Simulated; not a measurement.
Start of a relaxation of AlGa₃Sb₄:

Space group P-4m2 (No. 115). a = 4.077 Å, b = 4.077 Å, c = 11.531 Å, α = 90.00°, β = 90.00°, γ = 90.00°
```json
{"atom": "Al", "site": "1b", "symmetry": "-4m2", "x": "0.5000", "y": "0.5000", "z": "0.0000"}
{"atom": "Ga", "site": "2e", "symmetry": "2mm.", "x": "0.0000", "y": "0.0000", "z": "0.2500"}
{"atom": "Ga", "site": "1c", "symmetry": "-4m2", "x": "0.5000", "y": "0.5000", "z": "0.5000"}
{"atom": "Sb", "site": "2g", "symmetry": "2mm.", "x": "0.5000", "y": "0.0000", "z": "0.8750"}
{"atom": "Sb", "site": "2g", "symmetry": "2mm.", "x": "0.5000", "y": "0.0000", "z": "0.3750"}
```

These are results of DFT PBE, scalar-relativistic, plane waves, PAW, not measurements. Cutoff 420 eV, Gaussian smearing, Γ-centred meshes. Cell and atoms relax first on a coarse mesh and then on a finer one. In between, the cell is made exact in the group found at 0.06 Å. In metals the finer mesh still leaves noise of several meV/atom or more. The steps can't lower the symmetry of their start. No spin polarisation.

A guess keeps its type if space group and coordination stay and the shape of the cell changes little (axis ratios within about 15 %, angles within 6°); the volume may change.

**Question.** Does it keep its structure type, or change into something else?

**Answer.** It keeps its type. The symmetry stays P-4m2 (No. 115). The volume per atom grows by 25.4 %, from 24.0 to 30.0 Å³. The shortest distance goes from 2.50 Å (Al–Sb and Ga–Sb) to 2.69 Å (Ga–Sb). The ratio c/a of the conventional cell changes by a factor of 1.00. Counting neighbours within 15 % of an atom's shortest distance, the start has Al 4, Ga 4, Sb 4 and the end Al 4, Ga 4, Sb 4.

The last run used an 8×8×4 mesh (in the run's order of axes) for its 8-atom cell and Gaussian smearing of 0.10 eV. These runs have no spin–orbit coupling, which can matter for Sb. Symmetry constrained the relaxation, so the result can be a saddle point.

Wall times with 8 atoms in the input, where recorded: PBE single point, 11 s; PBE cell relaxation (2 runs), 93 s to 5.5 min each. They ran on one thread of Intel Xeon Platinum 8259CL (Skylake/Cascade Lake). Launch command: `dft run input.yaml --threads 1 --pin off --max-ram 2560MiB --backend cpu --events-out ev --progress --plain --runs-dir out`. This isn't a like-for-like benchmark. The hosts were shared, and the program was a development build.
